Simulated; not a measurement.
The calculation used an electronic-structure code, DFT PBE, scalar-relativistic, plane waves, PAW. All cells share a 420 eV cutoff and Γ-centred k meshes spaced about 0.3 Å⁻¹ or finer (0.25 for metals, 2π included). No spin polarisation in the final relaxations.

Temperature and zero-point effects are left out. All come from trial cells, and lower structures may exist.

Problem. These unrelaxed guesses for GeSe5 are each relaxed within their symmetry. Order them by the energy at which they end, lowest first.
A.

```
CELL_PARAMETERS angstrom
6.02394 0.00000 0.00000
0.00000 6.02394 0.00000
0.00000 0.00000 4.89013
ATOMIC_POSITIONS crystal
Ge 0.50000 0.50000 0.40027
Se 0.20619 0.23320 0.44271
Se 0.79381 0.76680 0.44271
Se 0.76680 0.20619 0.44271
Se 0.23320 0.79381 0.44271
Se 0.50000 0.50000 0.88708
```

B.

```
CELL_PARAMETERS angstrom
3.40570 1.96628 4.71246
-3.40570 1.96628 4.71246
0.00000 -3.93256 4.71246
ATOMIC_POSITIONS crystal
Ge 0.65499 0.65499 0.65499
Se 0.51524 0.08352 0.51524
Se 0.51524 0.51524 0.08352
Se 0.08352 0.51524 0.51524
Se 0.19080 0.19080 0.19080
Se 0.84439 0.84439 0.84439
```

Solution. B (ends in R-3m, 0 meV/atom), A (ends in P4, 44 meV/atom). Even the lowest end lies +0.12 eV/atom against the elements.

Weakly bound directions are ill-defined at this level, which has no dispersion term (P4), and this can change margins and order among such cells. The R-3m cell has imaginary phonons, to 81i cm⁻¹ on its k mesh, which in a cell without a gap can be an artefact. Without a clear test, and held by symmetry: P4.

Some structure types and database cells were kept out of the candidates from the start, so a known form may be missing.

Timing: 4 of the runs behind this (inputs of 6 atoms; 1 unconverged or failed) lasted 67 s to 7.9 min of wall time each, on one thread of Arm Neoverse V2. Launch command: `dft run input.yaml --threads 1 --pin off --max-ram 2560MiB --backend cpu --events-out ev --progress --plain --runs-dir out`. The hosts were shared, and the program was a development build.
